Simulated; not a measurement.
An input:

```yaml
crystal:
  lattice:
    - [4.7014639456, 0.0, 0.0]
    - [-2.3507319728, 4.0715872118, 0.0]
    - [0.0, 0.0, 2.6179221725]
  atoms:
    - { symbol: W, position: [0.0, 1.0, 0.0] }
    - { symbol: W, position: [0.3333333333, 0.6666666667, 0.5] }
    - { symbol: W, position: [0.6666666667, 0.3333333333, 0.5] }
hamiltonian:
  xc: revpbe
  pseudopotentials:
    kind: paw
    paw:
      W: "pseudopotentials/W.paw"
basis:
  ecutwfc: 420
  fft_grid_basis: typed
kpoints:
  mp_grid: { grid: [9, 9, 13], shift: [0, 0, 0] }
magnetization:
  spin_polarized: false
scf:
  occupations: { method: fermi_dirac, width: 0.1 }
  lower_state_search: "off"
output:
  stress: true
  write_density: true
  write_potential: true
  elf: true
  volumetric_format: npy
```

and its output:

```
Engine: dft, aarch64-unknown-linux-gnu
Pseudopotentials: kind: paw
Pseudopotential: W, paw, valence charge 14, recommended cutoff 420 eV (normal) 
Functional definition: revPBE
  parameter kappa = 1.245
  parameter beta = 0.06672455060314922
  exchange = pbe_x(kappa = kappa, mu = beta*pi^2/3)
  correlation = pbe_c(beta = beta)
Crystal: 3 atoms, lattice volume = 50.113 Å³
Basis set: ecut = 420 eV, 975 PW (Γ)
Bands: 26, of which v1, the nominal top of the filled ones, is band 21 counted from 1 (20 counted from 0)
Symmetry: 24 space group operations
Space group: P6/mmm (ITA 191), of the structure as read, at distance tolerance 3.7e-5 Å
k-points: 84 of 1053
Non-local potential: W, projectors of the file, l = 0: 3, l = 1: 2, l = 2: 2, l = 3: 1
PAW form: soft (Blöchl's): semilocal exchange-correlation on the pseudo side does not see the compensation charge
PAW frozen core: W, regenerated for the run's functional, and the local potential with it (the file was generated under x = pbe(κ = 0.804, μ = 0.2195149727645171), c = pbe(β = 0.06672455060314922))
PAW one-centre angular grid: W, 590 points (default); XC on 64 Gauss nodes
Initial density: superposition of atomic densities (neutral atoms: chi_scale 0, normalization atom), corrected by the library's trained network
Initial wavefunctions: pseudopotential atomic-orbital guess
Functional: x = revpbe(κ = 1.245, μ = 0.2195149727645171), c = pbe(β = 0.06672455060314922)
SCF iter   1: F=—  HF=-31180.091311 eV  |F-HF|=—  |Δ(HF+E_count)|=         —  Δρ=8.34e-3  dr2=3.13e-2  ethr=1.77e-3  ⟨swp⟩=5.0  Hψ=8583  notcnv=0
SCF iter   2: F=—  HF=-31180.089597 eV  |F-HF|=—  |Δ(HF+E_count)|=   1.71e-3  Δρ=5.28e-3  dr2=1.74e-2  ethr=7.45e-5  ⟨swp⟩=1.0  Hψ=2858  notcnv=0
SCF iter   3: F=—  HF=-31180.087453 eV  |F-HF|=—  |Δ(HF+E_count)|=   2.14e-3  Δρ=5.21e-4  dr2=9.82e-5  ethr=4.15e-5  ⟨swp⟩=2.0  Hψ=2623  notcnv=0
SCF iter   4: F=—  HF=-31180.087440 eV  |F-HF|=—  |Δ(HF+E_count)|=   1.31e-5  Δρ=1.56e-4  dr2=1.14e-5  ethr=2.34e-7  ⟨swp⟩=2.0  Hψ=3436  notcnv=0
SCF iter   5: F=—  HF=-31180.087440 eV  |F-HF|=—  |Δ(HF+E_count)|=   1.36e-7  Δρ=5.15e-5  dr2=1.51e-6  ethr=2.72e-8  ⟨swp⟩=2.4  Hψ=3326  notcnv=0
SCF iter   6: F=-31180.087440 eV  HF=-31180.087440 eV  |F-HF|=2.45e-8  |Δ(HF+E_count)|=   2.47e-7  Δρ=9.38e-6  dr2=4.44e-8  ethr=2.38e-10  ⟨swp⟩=7.1  Hψ=14245  notcnv=0
SCF 1 converged in 6 iterations: F = -31180.087440 eV  dr2 = 4.44e-8
SCF converged after 6 iterations
Free energy (F): -31180.087440 eV
Harris-Foulkes:  -31180.087440 eV  (|F-HF|=2.45e-8)
Internal energy: -31179.971147 eV  (E = F + TS)
E sigma→0 (E₀):  -31180.029293 eV
Entropy (-TS):   -0.116293 eV (-38.764 meV/atom)
Fermi energy:    21.174680 eV
--- Per-component energies (eV) ---
  E_band       = -292.283694
  E_kinetic    = 1346.863424
  E_local      = -1930.521182  (includes V_loc(G=0)·N_el)
  E_nonlocal   = 1.480097
  E_hartree    = 688.365622
  E_xc         = -799.604949
  E_vxc        = -713.605567  (∫ρ·V_xc dr)
  E_paw        = -25714.137839  (= ΣΔE_a)
  E_vpaw       = -373.231721  (= ΣTr[D̂ρ^β])
  E_aug_tail   = -0.000175  (compensation charges beyond the density's cutoff)
  E_ewald      = -4772.378635
  E_core_change = -0.037509  (= ΣΔE_core)
  E_smearing   = -0.116293  (= −TS)
  E_closure    = 0.000000  (closes the sum)
  Σ components = -31180.087440   (vs F -31180.087440, Δ=0.00e0)
--- Stress (GPa, compression-positive) ---
        0.526175       0.000000       0.000000
        0.000000       0.526175       0.000000
        0.000000       0.000000      -0.718114
  P = ⅓ Tr σ = 0.1114 GPa (1.114 kbar)
--- Band table (eV; the first three rows and the last of 84) ---
  k-point 0: bands = ["-52.8236", "-52.6226", "-52.5288", "-17.1899", "-17.1899", "-17.1650", "-17.1650", "-16.4277", "-16.4277", "-16.4262", "-16.2167", "-16.1348", "12.0597", "16.1361", "17.8055", "18.6969", "18.6969", "18.7358", "18.7358", "18.9441", "20.8851", "20.8851", "23.2859", "23.2859", "23.3570", "23.3570"]
  k-point 1: bands = ["-52.8175", "-52.6171", "-52.5230", "-17.1803", "-17.1803", "-17.1514", "-17.1514", "-16.5042", "-16.4254", "-16.4254", "-16.3011", "-16.2124", "12.2661", "16.4380", "18.1825", "18.5734", "18.5734", "18.6518", "18.6518", "19.2176", "20.8918", "20.8918", "23.0509", "23.0509", "23.3033", "23.3033"]
  k-point 2: bands = ["-52.8004", "-52.6017", "-52.5071", "-17.1537", "-17.1537", "-17.1129", "-17.1129", "-16.7163", "-16.5305", "-16.4237", "-16.4194", "-16.4194", "12.8457", "17.2655", "18.2000", "18.2000", "18.4006", "18.4006", "19.2821", "20.0429", "20.9278", "20.9278", "22.4534", "22.4534", "23.2661", "23.2661"]
  k-point 83: bands = ["-52.7165", "-52.4782", "-52.4782", "-17.7366", "-17.5171", "-17.5171", "-17.0192", "-16.8691", "-16.8691", "-16.7144", "-16.7144", "-16.3268", "15.5836", "17.1172", "17.1172", "18.0108", "18.0108", "18.6164", "19.9185", "19.9185", "21.0906", "21.0906", "21.5623", "24.0943", "24.5573", "25.7457"]
```

Run time: the revPBE equation of state behind this (3 atoms in its input) needed 3.9 s of wall time on 2 threads of Arm Neoverse V1. The host was shared, and the program was a development build.
